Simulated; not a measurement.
**InGaAs2: how the settings move a single-point run**

Aim: see which settings change the result for InGaAs2, by how much, and at what cost. The cell is built on a prototype (ordering on zincblende) and needn't be the phase found in nature.

Method: reference: DFT, PBE, plane waves, PAW.

1 further run of the same task is left out (it didn't finish).

### 1 Starting point

The structure is tetragonal, space group P-4m2 (No. 115). Conventional cell: a = 4.156 Å, b = 4.156 Å, c = 5.914 Å, α = 90.00°, β = 90.00°, γ = 90.00°. Ga (site symmetry -4m2) has 4 As at 2.48 Å as nearest neighbours. Around As (site symmetry 2mm) lie 2 Ga at 2.48 Å and 2 In at 2.62 Å. In (site symmetry -4m2) is surrounded by 4 As at 2.62 Å.

As a file:

```
Ga As In
1.0
     4.15598    0.00000    0.00000
     0.00000    4.15598    0.00000
     0.00000    0.00000    5.91352
Ga As In
1 2 1
Direct
  0.00000 0.00000 0.00000
  0.00000 0.50000 0.23007
  0.50000 0.00000 0.76993
  0.50000 0.50000 0.50000
```

### 2 Reference

Contents of input.yaml:

```yaml
crystal:
  lattice:
    - [4.1559802593, 0.0, 0.0]
    - [0.0, 4.1559802593, 0.0]
    - [0.0, 0.0, 5.9135166472]
  atoms:
    - { symbol: Ga, position: [0.0, 0.0, 0.0] }
    - { symbol: As, position: [0.0, 0.5, 0.2300713556] }
    - { symbol: In, position: [0.5, 0.5, 0.5] }
    - { symbol: As, position: [0.5, 0.0, 0.7699286444] }
kpoints:
  mp_grid: { grid: [4, 4, 4] }
hamiltonian:
  xc: pbe
scf:
  occupations: { method: fermi_dirac, width: 0.02 }
  n_extra_bands: 5
output:
  forces: true
  stress: true
  eigenvalues: true
```

Run with:

```console
> dft run input.yaml --threads 4 --pin off --max-ram 3686MiB --backend cpu --events-out ev --progress --plain --runs-dir out
```

From the output:

```text
[...]
Basis set: ecut = 420 eV, 1955 PW (Γ), exchange–correlation on 60×60×80 points (8 copies of the dense FFT grid, shifted against one another)
[...]
k-points: 18 of 64 (time reversal used)
[...]
SCF iter   1: F=—  HF=-19094.113944 eV  |F-HF|=—  |Δ(HF+E_count)|=         —  Δρ=1.66e-3  dr2=4.94e-3  ethr=1.77e-3  ⟨swp⟩=6.4  Hψ=2363  notcnv=0
preconditioner: auto → LDOS  [insulator: Δε(μ)=0.585 eV  Ē_g=13.906 eV  σ=0.020 eV  W_gap=0.50  n_scr=28 (ndim 8)  ℏωp=22.0 eV  f_vac=0.097  D(μ)=0.78/eV (n_scr^D=2)  ε∞_Penn≈3.5  β→1.0]
SCF iter   2: F=—  HF=-19094.112219 eV  |F-HF|=—  |Δ(HF+E_count)|=   1.73e-3  Δρ=1.50e-3  dr2=3.10e-3  ethr=8.82e-6  ⟨swp⟩=2.6  Hψ=1150  notcnv=0  defer=17
[...]
SCF iter   6: F=—  HF=-19094.110810 eV  |F-HF|=—  |Δ(HF+E_count)|=   3.75e-7  Δρ=7.13e-6  dr2=1.50e-7  ethr=1.79e-10  ⟨swp⟩=8.5  Hψ=2702  notcnv=0
SCF iter   7: F=-19094.110810 eV  HF=-19094.110810 eV  |F-HF|=9.97e-10  |Δ(HF+E_count)|=   6.61e-9  Δρ=1.92e-6  dr2=2.99e-9  ethr=1.79e-10  ⟨swp⟩=4.1  Hψ=2006  notcnv=0
[...]
SCF converged after 7 iterations
Free energy (F): -19094.110810 eV
[...]
E sigma→0 (E₀):  -19094.110374 eV
[...]
Fermi energy:    7.842025 eV
[...]
  P = ⅓ Tr σ = 2.6090 GPa (26.090 kbar)
[...]
```

It took 1.9 s on 4 threads of Arm Neoverse V1, shared host; peak memory 0.39 GiB.

### 3 Variant: ecutwfc 600

input.yaml, as its differences from that of step 2:

```diff
@@ -21 +21,3 @@
   eigenvalues: true
+basis:
+  ecutwfc: 600
```

Run with:

```console
> dft run input.yaml --threads 4 --pin off --max-ram 3686MiB --backend cpu --events-out ev --progress --plain --runs-dir out
```

Standard output, shortened:

```text
Warning: RAYON_NUM_THREADS=4 ignored (pool sized by the plan → 4); use --threads N
scf.n_extra_bands = 5 over 28 filled bands (N_el = 56.0): the run solves 33 bands
[...]
Pseudopotentials: kind: paw
Pseudopotential: Ga, paw, valence charge 13, recommended cutoff 420 eV (normal), Ga.paw
Pseudopotential: As, paw, valence charge 15, recommended cutoff 420 eV (normal), As.paw
Pseudopotential: In, paw, valence charge 13, recommended cutoff 420 eV (normal), In.paw
Functional definition: PBE
[...]
Crystal: 4 atoms, lattice volume = 102.139 Å³
Basis set: ecut = 600 eV, 3403 PW (Γ), exchange–correlation on 72×72×96 points (8 copies of the dense FFT grid, shifted against one another)
Bands: 33, of which v1, the nominal top of the filled ones, is band 28 counted from 1 (27 counted from 0)
Symmetry: 8 space group operations
Space group: P-4m2 (ITA 115), of the structure as read, at distance tolerance 4.7e-5 Å
k-points: 18 of 64 (time reversal used)
[...]
SCF iter   1: F=—  HF=-19094.118651 eV  |F-HF|=—  |Δ(HF+E_count)|=         —  Δρ=1.72e-3  dr2=5.01e-3  ethr=1.77e-3  ⟨swp⟩=6.7  Hψ=2404  notcnv=0
[...]
SCF iter   7: F=-19094.115671 eV  HF=-19094.115671 eV  |F-HF|=1.26e-9  |Δ(HF+E_count)|=   1.49e-8  Δρ=1.63e-6  dr2=2.35e-9  ethr=1.79e-10  ⟨swp⟩=4.3  Hψ=2190  notcnv=0
[...]
SCF converged after 7 iterations
Free energy (F): -19094.115671 eV
[...]
E sigma→0 (E₀):  -19094.115235 eV
Entropy (-TS):   -0.000872 eV (-0.218 meV/atom)
Fermi energy:    7.841528 eV
[...]
--- Forces (eV/Å), atoms counted from 1 ---
  atom   1  Ga     0.00000000     0.00000000     0.00000000
  atom   2  As     0.00000000     0.00000000    -0.02716385
  atom   3  In    -0.00000000     0.00000000     0.00000000
  atom   4  As     0.00000000     0.00000000     0.02716385
[...]
--- Stress (GPa, compression-positive) ---
        2.825317       0.000000      -0.000000
        0.000000       2.825317       0.000000
       -0.000000       0.000000       2.171498
  P = ⅓ Tr σ = 2.6074 GPa (26.074 kbar)
--- Band table (eV; the first three rows and the last of 18) ---
[...]
```

It took 3.1 s on 4 threads of Arm Neoverse V1, shared host; peak memory 0.48 GiB.

Changing the cutoff moves the energy by -1.2 meV/atom. More plane waves (600 against 420 eV) lower the energy, so the reference carries about that much basis error. Cost: 3.1 s against 1.9 s.

### 4 Variant: occupations.method cold, occupations.width 0.05

input.yaml, as its differences from that of step 2:

```diff
@@ -15,3 +15,3 @@
 scf:
-  occupations: { method: fermi_dirac, width: 0.02 }
+  occupations: { method: cold, width: 0.05 }
   n_extra_bands: 5
```

Run with:

```console
> dft run input.yaml --threads 4 --pin off --max-ram 3686MiB --backend cpu --events-out ev --progress --plain --runs-dir out
```

Standard output, shortened:

```text
Warning: RAYON_NUM_THREADS=4 ignored (pool sized by the plan → 4); use --threads N
scf.n_extra_bands = 5 over 28 filled bands (N_el = 56.0): the run solves 33 bands
[...]
Pseudopotentials: kind: paw
Pseudopotential: Ga, paw, valence charge 13, recommended cutoff 420 eV (normal), Ga.paw
Pseudopotential: As, paw, valence charge 15, recommended cutoff 420 eV (normal), As.paw
Pseudopotential: In, paw, valence charge 13, recommended cutoff 420 eV (normal), In.paw
Functional definition: PBE
[...]
Crystal: 4 atoms, lattice volume = 102.139 Å³
Basis set: ecut = 420 eV, 1955 PW (Γ), exchange–correlation on 60×60×80 points (8 copies of the dense FFT grid, shifted against one another)
Bands: 33, of which v1, the nominal top of the filled ones, is band 28 counted from 1 (27 counted from 0)
Symmetry: 8 space group operations
Space group: P-4m2 (ITA 115), of the structure as read, at distance tolerance 4.7e-5 Å
[...]
Free energy (F): -19094.110455 eV
[...]
E sigma→0 (E₀):  -19094.110286 eV
Entropy (-TS):   -0.000506 eV (-0.127 meV/atom)
Fermi energy:    7.848892 eV
Step filling:    the computed levels leave a gap of 0.0000 eV = 0.0 smearing widths at the electron count; against every level under it full and every level over it empty, smearing changes F+E_penalty+E_count by -0.512 meV and its σ→0 estimate by -0.344 meV
[...]
--- Forces (eV/Å), atoms counted from 1 ---
  atom   1  Ga    -0.00000000     0.00000000     0.00000000
  atom   2  As     0.00000000     0.00000000    -0.02769514
  atom   3  In    -0.00000000     0.00000000     0.00000000
  atom   4  As     0.00000000     0.00000000     0.02769514
[...]
--- Stress (GPa, compression-positive) ---
        2.827379       0.000000       0.000000
        0.000000       2.827379       0.000000
       -0.000000       0.000000       2.173942
  P = ⅓ Tr σ = 2.6096 GPa (26.096 kbar)
--- Band table (eV; the first three rows and the last of 18) ---
[...]
```

Run time: 1.9 s. Hardware: 4 threads of Arm Neoverse V1, shared host; peak memory 0.39 GiB.

Changing the smearing hardly moves the energy: 0.0 meV/atom.

### 5 Changed: occupations.method methfessel_paxton, occupations.width 0.001

input.yaml, as its differences from that of step 2:

```diff
@@ -15,3 +15,3 @@
 scf:
-  occupations: { method: fermi_dirac, width: 0.02 }
+  occupations: { method: methfessel_paxton, width: 0.001 }
   n_extra_bands: 5
```

Run with:

```console
> dft run input.yaml --threads 4 --pin off --max-ram 3686MiB --backend cpu --events-out ev --progress --plain --runs-dir out
```

Standard output, shortened:

```text
Warning: RAYON_NUM_THREADS=4 ignored (pool sized by the plan → 4); use --threads N
scf.n_extra_bands = 5 over 28 filled bands (N_el = 56.0): the run solves 33 bands
[...]
Pseudopotentials: kind: paw
Pseudopotential: Ga, paw, valence charge 13, recommended cutoff 420 eV (normal), Ga.paw
Pseudopotential: As, paw, valence charge 15, recommended cutoff 420 eV (normal), As.paw
Pseudopotential: In, paw, valence charge 13, recommended cutoff 420 eV (normal), In.paw
Functional definition: PBE
[...]
Crystal: 4 atoms, lattice volume = 102.139 Å³
Basis set: ecut = 420 eV, 1955 PW (Γ), exchange–correlation on 60×60×80 points (8 copies of the dense FFT grid, shifted against one another)
Bands: 33, of which v1, the nominal top of the filled ones, is band 28 counted from 1 (27 counted from 0)
Symmetry: 8 space group operations
Space group: P-4m2 (ITA 115), of the structure as read, at distance tolerance 4.7e-5 Å
[...]
Free energy (F): -19094.109951 eV
[...]
E sigma→0 (E₀):  -19094.109949 eV
Entropy (-TS):   -0.000009 eV (-0.002 meV/atom)
Fermi energy:    7.841967 eV
Step filling:    the computed levels leave a gap of 0.0000 eV = 0.0 smearing widths at the electron count; against every level under it full and every level over it empty, smearing changes F+E_penalty+E_count by -8.82e-3 meV and its σ→0 estimate by -6.61e-3 meV
[...]
--- Forces (eV/Å), atoms counted from 1 ---
  atom   1  Ga    -0.00000000     0.00000000     0.00000000
  atom   2  As     0.00000000     0.00000000    -0.02769018
  atom   3  In    -0.00000000     0.00000000     0.00000000
  atom   4  As     0.00000000     0.00000000     0.02769018
[...]
--- Stress (GPa, compression-positive) ---
        2.827067       0.000000      -0.000000
        0.000000       2.827067       0.000000
       -0.000000       0.000000       2.173485
  P = ⅓ Tr σ = 2.6092 GPa (26.092 kbar)
--- Band table (eV; the first three rows and the last of 18) ---
[...]
```

Wall time 2.5 s (4 threads of Arm Neoverse V1, shared host); peak memory 0.4 GiB.

Changing the smearing leaves the energy as it was (+0.1 meV/atom). Cost: 12 SCF cycles against 7.

### 6 Changed: dispersion d3bj

input.yaml, as its differences from that of step 2:

```diff
@@ -14,2 +14,3 @@
   xc: pbe
+  dispersion: d3bj
 scf:
```

Run with:

```console
> dft run input.yaml --threads 4 --pin off --max-ram 3686MiB --backend cpu --events-out ev --progress --plain --runs-dir out
```

Standard output, shortened:

```text
Warning: RAYON_NUM_THREADS=4 ignored (pool sized by the plan → 4); use --threads N
scf.n_extra_bands = 5 over 28 filled bands (N_el = 56.0): the run solves 33 bands
[...]
Pseudopotentials: kind: paw
Pseudopotential: Ga, paw, valence charge 13, recommended cutoff 420 eV (normal), Ga.paw
Pseudopotential: As, paw, valence charge 15, recommended cutoff 420 eV (normal), As.paw
Pseudopotential: In, paw, valence charge 13, recommended cutoff 420 eV (normal), In.paw
Functional definition: PBE
[...]
Crystal: 4 atoms, lattice volume = 102.139 Å³
Basis set: ecut = 420 eV, 1955 PW (Γ), exchange–correlation on 60×60×80 points (8 copies of the dense FFT grid, shifted against one another)
Bands: 33, of which v1, the nominal top of the filled ones, is band 28 counted from 1 (27 counted from 0)
Symmetry: 8 space group operations
Space group: P-4m2 (ITA 115), of the structure as read, at distance tolerance 4.7e-5 Å
k-points: 18 of 64 (time reversal used)
[...]
SCF iter   1: F=—  HF=-19095.384881 eV  |F-HF|=—  |Δ(HF+E_count)|=         —  Δρ=1.66e-3  dr2=4.94e-3  ethr=1.77e-3  ⟨swp⟩=6.4  Hψ=2363  notcnv=0
[...]
SCF iter   7: F=-19095.381747 eV  HF=-19095.381747 eV  |F-HF|=9.97e-10  |Δ(HF+E_count)|=   6.61e-9  Δρ=1.92e-6  dr2=2.99e-9  ethr=1.79e-10  ⟨swp⟩=4.1  Hψ=2006  notcnv=0
[...]
SCF converged after 7 iterations
Free energy (F): -19095.381747 eV
[...]
E sigma→0 (E₀):  -19095.381311 eV
Entropy (-TS):   -0.000871 eV (-0.218 meV/atom)
Fermi energy:    7.842025 eV
[...]
--- Forces (eV/Å), atoms counted from 1 ---
  atom   1  Ga     0.00000000     0.00000000     0.00000000
  atom   2  As     0.00000000     0.00000000    -0.02843931
  atom   3  In    -0.00000000     0.00000000     0.00000000
  atom   4  As     0.00000000     0.00000000     0.02843931
[...]
--- Stress (GPa, compression-positive) ---
        0.642147       0.000000      -0.000000
        0.000000       0.642147       0.000000
       -0.000000       0.000000      -0.006336
  P = ⅓ Tr σ = 0.4260 GPa (4.260 kbar)
--- Band table (eV; the first three rows and the last of 18) ---
[...]
```

Wall time 1.9 s (4 threads of Arm Neoverse V1, shared host); peak memory 0.4 GiB.

The energy moves by -317.7 meV/atom, nearly all of it the dispersion term itself (-317.7 meV/atom); that offset belongs to the model and is no gain or loss of stability; the pressure goes from 2.6 to 0.4 GPa.

### 7 Changed: mixing.beta 0.05

input.yaml, as its differences from that of step 2:

```diff
@@ -17,2 +17,4 @@
   n_extra_bands: 5
+  mixing: { beta: 0.05 }
+  max_iter: 76
 output:
```

Run with:

```console
> dft run input.yaml --threads 4 --pin off --max-ram 3686MiB --backend cpu --events-out ev --progress --plain --runs-dir out
```

Standard output, shortened:

```text
Warning: RAYON_NUM_THREADS=4 ignored (pool sized by the plan → 4); use --threads N
scf.n_extra_bands = 5 over 28 filled bands (N_el = 56.0): the run solves 33 bands
[...]
Pseudopotentials: kind: paw
Pseudopotential: Ga, paw, valence charge 13, recommended cutoff 420 eV (normal), Ga.paw
Pseudopotential: As, paw, valence charge 15, recommended cutoff 420 eV (normal), As.paw
Pseudopotential: In, paw, valence charge 13, recommended cutoff 420 eV (normal), In.paw
Functional definition: PBE
[...]
Crystal: 4 atoms, lattice volume = 102.139 Å³
Basis set: ecut = 420 eV, 1955 PW (Γ), exchange–correlation on 60×60×80 points (8 copies of the dense FFT grid, shifted against one another)
Bands: 33, of which v1, the nominal top of the filled ones, is band 28 counted from 1 (27 counted from 0)
Symmetry: 8 space group operations
Space group: P-4m2 (ITA 115), of the structure as read, at distance tolerance 4.7e-5 Å
k-points: 18 of 64 (time reversal used)
[...]
SCF iter   1: F=—  HF=-19094.113944 eV  |F-HF|=—  |Δ(HF+E_count)|=         —  Δρ=1.66e-3  dr2=4.94e-3  ethr=1.77e-3  ⟨swp⟩=6.4  Hψ=2363  notcnv=0
[...]
SCF iter  10: F=-19094.110810 eV  HF=-19094.110810 eV  |F-HF|=1.03e-9  |Δ(HF+E_count)|=   9.48e-7  Δρ=1.16e-6  dr2=6.84e-10  ethr=1.79e-10  ⟨swp⟩=6.9  Hψ=2963  notcnv=0
[...]
SCF converged after 10 iterations
Free energy (F): -19094.110810 eV
[...]
E sigma→0 (E₀):  -19094.110374 eV
Entropy (-TS):   -0.000871 eV (-0.218 meV/atom)
Fermi energy:    7.842010 eV
[...]
--- Forces (eV/Å), atoms counted from 1 ---
  atom   1  Ga    -0.00000000     0.00000000     0.00000000
  atom   2  As     0.00000000     0.00000000    -0.02766437
  atom   3  In     0.00000000     0.00000000     0.00000000
  atom   4  As     0.00000000     0.00000000     0.02766437
[...]
--- Stress (GPa, compression-positive) ---
        2.826947       0.000000      -0.000000
        0.000000       2.826947       0.000000
       -0.000000       0.000000       2.173178
  P = ⅓ Tr σ = 2.6090 GPa (26.090 kbar)
--- Band table (eV; the first three rows and the last of 18) ---
[...]
```

Run time: 2.1 s. Hardware: 4 threads of Arm Neoverse V1, shared host; peak memory 0.39 GiB.

The changed mixing doesn't alter the result here (within 0.5 meV/atom). Cost: 10 SCF cycles against 7.

### 8 Side by side

| run | ending | energy change | pressure (GPa) | gap (eV) | force (eV/Å) | cycles | time |
| --- | --- | --- | --- | --- | --- | --- | --- |
| reference | converged | 0 | 2.6 | 0.00 | 0.03 | 7 | 1.9 s |
| 1: ecutwfc 600 | converged | -1.2 meV/atom | 2.6 | 0.00 | 0.03 | 7 | 3.1 s |
| 2: occupations.method cold, occupations.width 0.05 | converged | 0.0 meV/atom (σ→0) | 2.6 | 0.00 | 0.03 | 7 | 1.9 s |
| 3: occupations.method methfessel_paxton, occupations.width 0.001 | converged | +0.1 meV/atom (σ→0) | 2.6 | 0.00 | 0.03 | 12 | 2.5 s |
| 4: dispersion d3bj | converged | -317.7 meV/atom (offset of the dispersion model) | 0.4 | 0.00 | 0.03 | 7 | 1.9 s |
| 5: mixing.beta 0.05 | converged | 0.0 meV/atom | 2.6 | 0.00 | 0.03 | 10 | 2.1 s |

Residual by cycle in the longest SCF loop of each run; runs are numbered as in the table. The quantity is the density residual dr2, in eV.

| cycle | reference | run 1 | run 2 | run 3 | run 4 | run 5 |
| --- | --- | --- | --- | --- | --- | --- |
| 1 | 0.00494 | 0.00501 | 0.00494 | 0.00494 | 0.00494 | 0.00494 |
| 2 | 0.0031 | 0.0028 | 0.00283 | 0.00181 | 0.0031 | 0.0039 |
| 3 | 4.7e-5 | 6.0e-5 | 4.6e-5 | 0.0011 | 4.7e-5 | 0.00149 |
| 4 | 6.4e-6 | 4.7e-6 | 6.7e-6 | 7.1e-4 | 6.4e-6 | 2.7e-4 |
| 5 | 6.4e-7 | 5.7e-7 | 5.8e-7 | 4.4e-4 | 6.4e-7 | 5.5e-5 |
| 6 | 1.5e-7 | 1.3e-7 | 1.2e-7 | 1.6e-4 | 1.5e-7 | 2.0e-5 |
| 7 | 3.0e-9 | 2.3e-9 | 2.6e-9 | 1.8e-5 | 3.0e-9 | 1.1e-5 |
| 8 | - | - | - | 3.9e-6 | - | 5.3e-6 |
| 9 | - | - | - | 2.0e-6 | - | 1.3e-6 |
| 10 | - | - | - | 1.2e-6 | - | 6.8e-10 |
| 11 | - | - | - | 1.2e-7 | - | - |
| 12 | - | - | - | 1.2e-8 | - | - |

What this shows: The pressure spans 0.4 to 2.6 GPa over the reference and the converged variants. Semilocal functionals close small gaps, so the missing gap need not be the real solid's.
